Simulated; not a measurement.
BeZnO2 as one 4-atom ordering (P3m1) on the wurtzite lattice, relaxed with r2SCAN. The symmetry is P3m1 (No. 156, trigonal); a = 2.933 Å, c = 4.954 Å in the conventional setting, 9.23 Å³ an atom. Be has 4 O at 1.58–1.77 Å; Zn has 4 O at 1.92–1.94 Å; O has 1 Be at 1.58 Å and 3 Zn at 1.92 Å; O has 3 Be at 1.77 Å and 1 Zn at 1.94 Å.

The axes x, y and z are those of this cell:
```xyz
4
Lattice="2.9329 0.0000 0.0000 -1.4665 2.5400 0.0000 0.0000 0.0000 4.9539" Properties=species:S:1:pos:R:3 pbc="T T T"
Be    0.0000    1.6933    0.0439
Zn    1.4665    0.8467    2.5278
O     0.0000    1.6933    1.6277
O     1.4665    0.8467    4.4699
```

Unstrained: PBE gives a direct gap of 2.299 eV at Γ. The r2SCAN gap is direct at Γ: 2.811 eV. HSE06 gives a direct gap of 4.064 eV at Γ. Meshes: PBE 12×12×6, r2SCAN 12×12×6, HSE06 9×9×4. Strains are changes of length per length. After each strain the atoms were relaxed again with r2SCAN within the symmetry that the strain leaves, so tilts or polar shifts that break it weren't tested; points keep the names that they have in the unstrained zone. The calculation is spin-unpolarised, and the structure need not be a phase that has been made.

Task: Apply uniaxial +5.73 % along z, other directions held. How far does the gap move, against the unstrained cell?

Result: PBE: the gap goes from 2.299 to 1.803 eV (-0.496 eV); with r2SCAN the top three valence levels at Γ, grouped 2+1 from the top over 847 meV, become 2+1 over 1065 meV. r2SCAN: the gap goes from 2.811 to 2.291 eV (-0.520 eV). HSE06: the gap goes from 4.064 to 3.480 eV (-0.584 eV). The r2SCAN energy rises by 37.6 meV an atom.

Task: Estimate what isotropic +4.93 % on every length does to the gap.

Result: PBE: the gap goes from 2.299 to 1.932 eV (-0.367 eV); with r2SCAN the top three valence levels at Γ, grouped 2+1 from the top over 847 meV, become 2+1 over 653 meV. r2SCAN: the gap goes from 2.811 to 2.426 eV (-0.385 eV). HSE06: the gap goes from 4.064 to 3.606 eV (-0.458 eV). The r2SCAN energy rises by 94.7 meV an atom.

The meshes of the hybrids are coarse, so their gaps aren't converged to the digits shown.

The splittings at Γ are without spin-orbit coupling, which regroups them where it is of like size or larger.

Wall-clock times with 4 atoms in the input: PBE single point (2 runs), 1.9 to 2.1 s each on 4 threads; r2SCAN single point (3 runs), 4.3 to 11 s each on 2 to 4 threads; PBE band structure, 5.6 s on 2 threads; r2SCAN relaxation, 40 s on 2 threads; PBE relaxation, 47 s on 2 threads; HSE06 single point (3 runs), 51 s to 1.9 min each on 2 to 4 threads. They ran on Arm Neoverse V1 (where recorded). Launch command of the longest: `dft run input.yaml --threads 2 --pin off --max-ram 2211MiB --backend cpu --events-out ev --progress --plain --runs-dir out`. Each time covers all that its run computed. Some hosts were shared, so the times are rough. The program was a development build.
